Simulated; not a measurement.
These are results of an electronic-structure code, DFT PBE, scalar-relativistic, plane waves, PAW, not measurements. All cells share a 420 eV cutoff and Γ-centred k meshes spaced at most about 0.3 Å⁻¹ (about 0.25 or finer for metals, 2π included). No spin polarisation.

Temperature and zero-point effects are left out.

Two relaxed structures of Ga₂Ge₃O:

A.

```yaml
crystal:
  lattice:
    - [3.75640, 0.00000, 0.00000]
    - [0.00000, 3.75640, 0.00000]
    - [0.00000, 0.00000, 7.86892]
  atoms:
    - { symbol: Ga, position: [0.00000, 0.00000, 0.08660] }
    - { symbol: Ga, position: [0.50000, 0.50000, 0.33907] }
    - { symbol: Ge, position: [0.00000, 0.00000, 0.75174] }
    - { symbol: Ge, position: [0.00000, 0.00000, 0.42129] }
    - { symbol: Ge, position: [0.50000, 0.50000, 0.82765] }
    - { symbol: O, position: [0.50000, 0.50000, 0.07365] }
```

B.

```yaml
crystal:
  lattice:
    - [5.43225, 0.00000, 0.00000]
    - [-2.71613, 4.70447, 0.00000]
    - [0.00000, 0.00000, 8.09485]
  atoms:
    - { symbol: Ga, position: [0.00000, 0.00000, 0.74569] }
    - { symbol: Ga, position: [0.00000, 0.00000, 0.25431] }
    - { symbol: Ge, position: [0.50000, 0.00000, 0.50000] }
    - { symbol: Ge, position: [0.00000, 0.50000, 0.50000] }
    - { symbol: Ge, position: [0.50000, 0.50000, 0.50000] }
    - { symbol: O, position: [0.00000, 0.00000, 0.50000] }
```

Question: Which would you expect to be lower, and how large is the difference?

Answer: A is lower, by 0.47 eV/atom. A has space group P4mm (No. 99), 18.5 Å³/atom and no gap on its mesh; B has space group P6/mmm (No. 191), 34.5 Å³/atom and no gap. A holds Ge–Ge nets (shortest 2.60 Å); in B the shortest Ge–Ge distance is 2.72 Å, near bonding range too. In A, around Ga on its first site lie 2 Ge at 2.63–2.64 Å and 4 O at 2.66 Å; around Ge on its first site lie 5 Ge at 2.60–2.72 Å and 1 Ga at 2.64 Å; around O lie 1 Ge at 1.94 Å, 1 Ga at 2.09 Å and 4 Ga at 2.66 Å; 3 more sites not described. In B, Ga is surrounded by 1 O at 1.99 Å and 6 Ge at 3.37 Å; around Ge lie 4 Ge at 2.72 Å, 2 O at 2.72 Å and 4 Ga at 3.37 Å; O has 2 Ga at 1.99 Å and 6 Ge at 2.72 Å. Both come from invented guesses.

Weakly bound directions are ill-defined at this level, which has no dispersion term (P6/mmm), and this can change margins and order among such cells. Cells relaxed within their symmetry can be saddle points.
